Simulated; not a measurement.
Level of theory: DFT PBE, scalar-relativistic, plane waves, PAW. Settings: cutoff 420 eV, Γ-centred meshes spaced at most about 0.3 Å⁻¹, and about 0.25 Å⁻¹ or finer for metals (2π included), Gaussian smearing. No spin polarisation.

These are static total energies at zero pressure.

Two relaxed structures of Si4Ru:

A.

```
CELL_PARAMETERS angstrom
5.29307 0.00000 0.00000
0.00000 5.29307 0.00000
0.00000 0.00000 2.78836
ATOMIC_POSITIONS crystal
Si 0.22638 0.77362 0.50000
Si 0.77362 0.77362 0.50000
Si 0.22638 0.22638 0.50000
Si 0.77362 0.22638 0.50000
Ru 0.50000 0.50000 0.00000
```

B.

```
CELL_PARAMETERS angstrom
-1.91647 1.91647 5.34627
1.91647 -1.91647 5.34627
1.91647 1.91647 -5.34627
ATOMIC_POSITIONS crystal
Si 0.86044 0.36044 0.50000
Si 0.63956 0.13956 0.50000
Si 0.13956 0.63956 0.50000
Si 0.36044 0.86044 0.50000
Ru 0.00000 0.00000 0.00000
```

Question: Which form is favoured at zero pressure, and by what margin per atom?

Answer: A is lower, by 67 meV/atom. A has space group P4/mmm (No. 123), 15.6 Å³/atom and no gap on its mesh; B has space group I4/mmm (No. 139), 15.7 Å³/atom and no gap. A holds Si–Si units of three or more atoms (shortest 2.40 Å); B holds Si–Si pairs (shortest 2.36 Å). In A, Si has 2 Si at 2.40 Å, 2 Ru at 2.48 Å and 4 Si at 2.79–2.90 Å; Ru is surrounded by 8 Si at 2.48 Å and 2 Ru at 2.79 Å. In B, Si has 1 Si at 2.36 Å, 2 Ru at 2.43 Å, 4 Si at 2.71 Å and 1 Si at 2.98 Å; Ru is surrounded by 8 Si at 2.43 Å. Origin: A, invented, then shaken at random and relaxed again; B, invented.

Cells relaxed within their symmetry can be saddle points.

The planar Si₄ squares of A are favoured over the Si₂ dumbbells of B, although B has the shorter Si–Si and Ru–Si contacts. Bond number therefore probably outweighs bond length: each Si in A has two Si neighbours at 2.40 Å, close to a normal single bond, whereas in B it has only one at 2.36 Å. The next Si shells, from 2.71 Å in B and 2.79 Å in A, are too long for ordinary two-centre bonds and suggest weaker, delocalised interactions. A also has Ru chains along the short axis, with a spacing of 2.79 Å that allows direct 4d–4d overlap and may add to its stability. Both forms surround Ru with eight Si and have nearly equal volumes, so neither the number of Ru–Si contacts nor packing density readily explains the preference. The absence of a gap in either form fits Si–Si and Ru–Si covalency within a metallic band structure. The ordering doesn't show that A would survive decomposition into the known semiconductor Ru₂Si₃ and elemental silicon.
